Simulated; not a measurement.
Input and command of a plane-wave DFT calculation:

```yaml
crystal:
  lattice:
    - [4.0839445592, 0.0, 0.0]
    - [-2.0419722796, 3.5367997359, 0.0]
    - [0.0, 0.0, 28.0]
  atoms:
    - { symbol: Al, position: [0.3333333333, 0.6666666667, 0.4999679909] }
    - { symbol: P, position: [0.6666666667, 0.3333333333, 0.5000320091] }
  periodic: [true, true, false]
basis:
  ecutwfc: 420
kpoints:
  mp_grid: { grid: [12, 12, 1] }
  band_path:
    path:
      - [0, 0, 0]
      - [0.5, 0, 0]
      - [0.3333333333333, 0.3333333333333, 0]
      - [0, 0, 0]
    npoints: 8
hamiltonian:
  xc: pbe
  dispersion: d3bj
scf:
  occupations: { method: gaussian, width: 0.02 }
output:
  forces: true
  stress: true
  eigenvalues: true
  write_density: true
  write_potential: true
  elf: true
  volumetric_format: npy
relax:
  adjacent_minimum: "off"
  f_tol: 0.01
  max_steps: 40
```

```bash
dft run input.yaml --threads 1 --pin off --max-ram 2560MiB --backend cpu --events-out ev --progress --plain --runs-dir out
```

Processor: Arm Neoverse V1, 1 thread, on a host shared with other jobs.

**Question.** How long does it run, and how much memory does it take?

**Answer.** About 21 s on 1 thread of Arm Neoverse V1, on a shared host, peak memory 0.48 GiB. It solves 8 bands at 19 k points (the mesh reduced by the symmetry that the task leaves, which can be less than the crystal's) with about 7857 plane waves, in 9 SCF iterations over 2 ionic steps.
